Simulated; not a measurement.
# AgRhO2: the cost of one run

Program: an electronic-structure code. Level of theory: DFT PBE, scalar-relativistic, plane waves, PAW. These are calculated values, not measurements.

1 further run of the same task is left out (it didn't finish).

### 1 The system as given

Symmetry: P6_3/mmc, No. 194, hexagonal system. Conventional cell: a = 3.123 Å, b = 3.123 Å, c = 12.639 Å, α = 90.00°, β = 90.00°, γ = 120.00°. Ag (site symmetry -6m2) is surrounded by 2 O at 2.15 Å. Rh (site symmetry -3m) is surrounded by 6 O at 2.07 Å. Around O (site symmetry 3m) lie 3 Rh at 2.07 Å and 1 Ag at 2.15 Å.

As a file:

```xyz
8
Lattice="3.1232 0.0000 0.0000 -1.5616 2.7048 0.0000 0.0000 0.0000 12.6387" Properties=species:S:1:pos:R:3 pbc="T T T"
Ag    0.0000    1.8032    3.1597
Ag    1.5616    0.9016    9.4790
Rh    0.0000    0.0000    6.3194
Rh    0.0000    0.0000    0.0000
O     0.0000    1.8032    1.0140
O     0.0000    1.8032    5.3053
O     1.5616    0.9016    7.3334
O     1.5616    0.9016   11.6247
```

This is candidate A: structure listed in a database for this formula (P6_3/mmc, No. 194).

(A quick probe on a coarse mesh, which set the mesh and smearing, is not shown.)

### 3 The relaxation (candidate A)

input.yaml reads:

```yaml
crystal:
  lattice:
    - [3.1231799045, 0.0, 0.0]
    - [-1.5615899522, 2.7047531379, 0.0]
    - [0.0, 0.0, 12.6387]
  atoms:
    - { symbol: Ag, position: [0.33333333, 0.66666667, 0.25] }
    - { symbol: Ag, position: [0.66666667, 0.33333333, 0.75] }
    - { symbol: Rh, position: [0.0, 0.0, 0.5] }
    - { symbol: Rh, position: [0.0, 0.0, 0.0] }
    - { symbol: O, position: [0.33333333, 0.66666667, 0.08023] }
    - { symbol: O, position: [0.33333333, 0.66666667, 0.41977] }
    - { symbol: O, position: [0.66666667, 0.33333333, 0.58023] }
    - { symbol: O, position: [0.66666667, 0.33333333, 0.91977] }
basis:
  ecutwfc: 420
kpoints:
  mp_grid: { grid: [12, 12, 4] }
hamiltonian:
  xc: pbe
scf:
  occupations: { method: gaussian, width: 0.02 }
output:
  forces: true
  stress: true
  eigenvalues: true
  write_density: true
  write_potential: true
  elf: true
  volumetric_format: npy
relax:
  adjacent_minimum: "off"
  f_tol: 0.01
  max_steps: 80
  cell: { stress_tol: 0.05 }
```

Started as:

```bash
$ dft run input.yaml --threads 1 --pin off --max-ram 2560MiB --backend cpu --events-out ev --progress --plain --runs-dir out
```

Q: Estimate wall time and peak memory on 1 thread of Arm Neoverse V2, shared host.

About 1.7 min, with a peak of 0.56 GiB.
